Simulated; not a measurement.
Theory: DFT PBE, scalar-relativistic, plane waves, PAW. Settings: cutoff 420 eV, Γ-centred meshes spaced at most about 0.3 Å⁻¹, and about 0.25 Å⁻¹ or finer for metals (2π included), Gaussian smearing. No spin polarisation.

All energies are static (0 K, no zero-point motion).

Two forms of Ru₂Rh were relaxed alike.

A.

```
Ru Rh
1.0
     2.68453    0.00000    0.00000
     0.00000    2.68453    0.00000
     0.00000    0.00000    6.15692
Ru Rh
2 1
Direct
  0.50000 0.50000 0.31382
  0.50000 0.50000 0.68618
  0.00000 0.00000 0.00000
```

B.

```
Ru Rh
1.0
     4.29170    0.00000    0.00000
    -2.14585    3.71672    0.00000
     0.00000    0.00000    2.67756
Ru Rh
2 1
Direct
  0.33333 0.66667 0.50000
  0.66667 0.33333 0.50000
  0.00000 0.00000 0.00000
```

Task: Which is lower in energy, and by how much?

Result: B is lower, by 106 meV/atom. A has space group P4/mmm (No. 123), 14.8 Å³/atom and no gap on its mesh; B has space group P6/mmm (No. 191), 14.2 Å³/atom and no gap. Counting all near atoms (those within 1.25 times the shortest distance at each site; a plus sign parts nearer from farther groups), A has Ru 1+8, Rh 12 and B has Ru 11, Rh 14. The denser one is the lower, and pressure would at first widen the difference. Even the lower one lies +0.26 eV/atom against the reference forms of the elements (uncorrected), so neither is stable at this level. In A, around Ru lie 1 Ru at 2.29 Å, 4 Ru at 2.68 Å and 4 Rh at 2.71 Å; Rh has 4 Rh at 2.68 Å and 8 Ru at 2.71 Å. In B, around Ru lie 3 Ru at 2.48 Å, 2 Ru at 2.68 Å and 6 Rh at 2.82 Å; Rh is surrounded by 2 Rh at 2.68 Å and 12 Ru at 2.82 Å. Both come from invented guesses. The lowest form computed isn't among them: it has Ru and Rh ordered on hcp sites, space group P6_3/mmc (No. 194), 13.9 Å³/atom and lies 264 meV/atom below the best shown.

Cells relaxed within their symmetry can be saddle points. Some types were kept out of the candidates beforehand, so the set may lack a known form.
